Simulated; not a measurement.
**ZrO2: Zr-91 nuclear quadrupole resonance**

Cell: a refined structure from the COD, ions relaxed with PBE at fixed cell.

Space group P4_2/nmc:1 (No. 137); a = 3.5961, c = 5.1770 Å.

```
site  Wyckoff  site symmetry       x       y       z
  Zr       2a           -4m2  0.0000  0.0000  0.0000
   O       4d           2mm.  0.0000  0.5000  0.2012
```

One atom of each set is listed.

Level of theory: DFT, PBEsol, plane waves and PAW, scalar-relativistic, 420 eV cutoff, Γ-centred 8×8×6 k-points, Fermi–Dirac smearing 0.02 eV.

Zr-91: I = 5/2, Q = -176.0 mb (year-2017 value). Static lattice, zero field.

Q: The simulated lines lie at 3.32, 6.63 MHz. What are |C_Q|, η and |V_zz| at Zr?

A: For I = 5/2 and η = 0 the lines are 3|C_Q|/20 and twice that; η pulls their ratio below 2. Here |C_Q| = 22.1 MHz, η = 0.00 and |V_zz| = 5.20 × 10²¹ V/m². The calculation gives V_zz positive; the lines don't show the sign. The site has 8 O at 2.08–2.37 Å.

An axis of threefold or higher order runs through Zr, so V_zz lies along it and η is zero.

Without spin–orbit coupling (the program notes it for Zr) the gradients can shift by some per cent, and by up to a factor of two, as the program warns.

The run took 5.1 s of wall time (5.1 s of CPU time) and 0.49 GiB at its peak, on 1 thread of Intel Xeon 6975P-C (Granite Rapids) (x86_64; 16 cores open to the job, memory cap 3.0 GiB, no GPU), a shared host with a load of 0.6 a core.
